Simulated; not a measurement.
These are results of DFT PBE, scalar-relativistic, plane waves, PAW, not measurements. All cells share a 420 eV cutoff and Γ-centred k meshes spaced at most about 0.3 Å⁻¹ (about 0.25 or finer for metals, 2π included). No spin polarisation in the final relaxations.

Temperature and zero-point effects are left out. All come from trial cells, and lower structures may exist.

Question: These unrelaxed guesses for LiB are each relaxed within their symmetry. Order them by the energy at which they end, lowest first.
1.

```
Li B
1.0
     2.67673    0.00000    0.00000
     0.00000    2.67673    0.00000
     0.00000    0.00000    2.67673
Li B
1 1
Direct
  0.50000 0.50000 0.50000
  0.00000 0.00000 0.00000
```

2.

```
Li B
1.0
     1.34988   -1.83906    0.00000
     1.34988    1.83906    0.00000
     0.00000    0.00000    3.69246
Li B
1 1
Direct
  0.50000 0.50000 0.50000
  0.00000 0.00000 0.00000
```

Answer: 2 (ends in Cmmm, 0 meV/atom), 1 (ends in Pm-3m, caesium chloride type, 209 meV/atom). Even the lowest end lies +0.57 eV/atom against the elements.

Cells relaxed within their symmetry can be saddle points. Some candidate types were left out of the draw beforehand, so a known form may be missing.

Cost: of two of the runs behind this (PBE cell relaxation; inputs of 2 atoms), the shorter took 29 s of wall time and the longer 3 min, on one thread of Intel Xeon Platinum 8259CL (Skylake/Cascade Lake). The hosts were shared, and the program was a development build.
